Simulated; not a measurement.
LaBr₃ in the BiF3-type structure

Computed with an electronic-structure code (plane waves, PAW, 420 eV cutoff): PBEsol, scalar-relativistic, no spin polarisation, Γ-centred 8×8×8 mesh, 0.05 eV Gaussian smearing. The datasets are the program's generated set soft_2.

```yaml
crystal:
  lattice:
    - [0.00000, 3.71411, 3.71411]
    - [3.71411, 0.00000, 3.71411]
    - [3.71411, 3.71411, 0.00000]
  atoms:
    - { symbol: La, position: [0.00000, 0.00000, 0.00000] }
    - { symbol: Br, position: [0.50000, 0.50000, 0.50000] }
    - { symbol: Br, position: [0.25000, 0.25000, 0.25000] }
    - { symbol: Br, position: [0.75000, 0.75000, 0.75000] }
```

This is a trial structure; measured cells of the compound in the Crystallography Open Database are in space group P63/m.

Cell and atoms are those of this level's equilibrium.

The cell has space group Fm-3m (read at 0.01 Å). In it the stress is 0.00, 0.00, 0.00, 0.00, 0.00, 0.00 GPa and the largest force component 0.000 eV/Å. Each change below starts from this cell, without further relaxation. Stress is in GPa, positive in compression, in the order xx, yy, zz, yz, xz, xy; energies are counted from the cell above.

One atom was moved along a Cartesian axis, and these forces appeared. Which atom, and about how far?
```tsv
atom	Fx (eV/Å)	Fy	Fz
La1	0.000	0.000	0.139
Br2	0.000	0.000	0.292
Br3	0.000	0.000	-0.552
Br4	0.000	0.000	0.120
```

Atom 3 (Br) is moved by 0.12 Å along z; the energy changes by 33.1 meV per cell.

What stress follows from an engineering strain of 3 % in yz, atoms carried along?

0.11, 0.08, 0.08, -1.25, 0.00, 0.00 GPa; the energy changes by 11.9 meV per cell. The gap on the mesh goes from 1.96 eV to 1.94 eV.
```tsv
atom	Fx (eV/Å)	Fy	Fz
La1	0.000	0.000	0.000
Br2	0.000	0.000	0.000
Br3	0.111	0.000	0.000
Br4	-0.111	0.000	0.000
```
The change of the stress over the strain gives a clamped-atom stiffness of about 42 GPa for this component.
In a harmonic crystal the energy would rise by V(½Cε² − σ₀ε), with σ₀ the stress of the unstrained cell, = 11.9 meV, which matches.

Kohn–Sham gaps of semilocal functionals lie under measured ones, often by a third or more. For elements this heavy, spin–orbit coupling would shift levels and gaps; it isn't included here.

Time and hardware: 3 timed runs behind this (PBEsol single point; inputs of 4 atoms) took 2 to 3 s of wall time each, on 4 threads (processor not recorded). The program was a development build.
